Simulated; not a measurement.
# Hf₂H₅: computed properties

All numbers below come from DFT PBE, scalar-relativistic, plane waves, PAW.

Settings: cutoff 420 eV, Γ-centred mesh 12×12×2 on the computed 14-atom cell, Gaussian smearing of 0.10 eV; no spin polarisation.

The structure is relaxed at this level of theory with its symmetry kept, and needn't be the ground state of this composition.

```yaml
crystal:
  lattice:
    - [3.20885, 0.00000, 0.00000]
    - [-1.60443, 2.77895, 0.00000]
    - [0.00000, 0.00000, 16.54389]
  atoms:
    - { symbol: Hf, position: [0.33333, 0.66667, 0.58809] }
    - { symbol: Hf, position: [0.00000, 0.00000, 0.76320] }
    - { symbol: Hf, position: [0.66667, 0.33333, 0.41191] }
    - { symbol: Hf, position: [0.00000, 0.00000, 0.23680] }
    - { symbol: H, position: [0.00000, 0.00000, 0.02273] }
    - { symbol: H, position: [0.00000, 0.00000, 0.97727] }
    - { symbol: H, position: [0.66667, 0.33333, 0.53879] }
    - { symbol: H, position: [0.00000, 0.00000, 0.63987] }
    - { symbol: H, position: [0.33333, 0.66667, 0.71603] }
    - { symbol: H, position: [0.66667, 0.33333, 0.81968] }
    - { symbol: H, position: [0.33333, 0.66667, 0.46121] }
    - { symbol: H, position: [0.00000, 0.00000, 0.36013] }
    - { symbol: H, position: [0.66667, 0.33333, 0.28397] }
    - { symbol: H, position: [0.33333, 0.66667, 0.18032] }
```

- Space group: P-3m1 (No. 164)
- Volume per atom: 10.54 Å³
- Formation energy from the elements' standard states (uncorrected): -0.306 eV/atom
- Kohn–Sham band gap: none (metal)
- Density of states at the Fermi level: 3.5 states/eV per cell
- Orbital (Löwdin) character within 0.5 eV of the Fermi level: Hf 5d 94 %

Spin-orbit coupling is left out, which matters for the bands of heavy elements. The cell holds layers, chains or molecules and no dispersion correction was added, so their binding is poorly described.

The cell was found from a proposed guess, not taken from experiment. Löwdin shares on free-atom orbitals overweight diffuse shells.

Wall-clock times with 14 atoms in the input, where recorded: PBE cell relaxation (2 runs), 41 to 52 s each; PBE single point, 2.9 min. They ran on one thread of Intel Xeon at 2.7 GHz. Launch command: `dft run input.yaml --threads 1 --pin off --max-ram 2560MiB --backend cpu --events-out ev --progress --plain --runs-dir out`. This isn't a like-for-like benchmark. The hosts were shared, so the times are rough. The program was a development build.
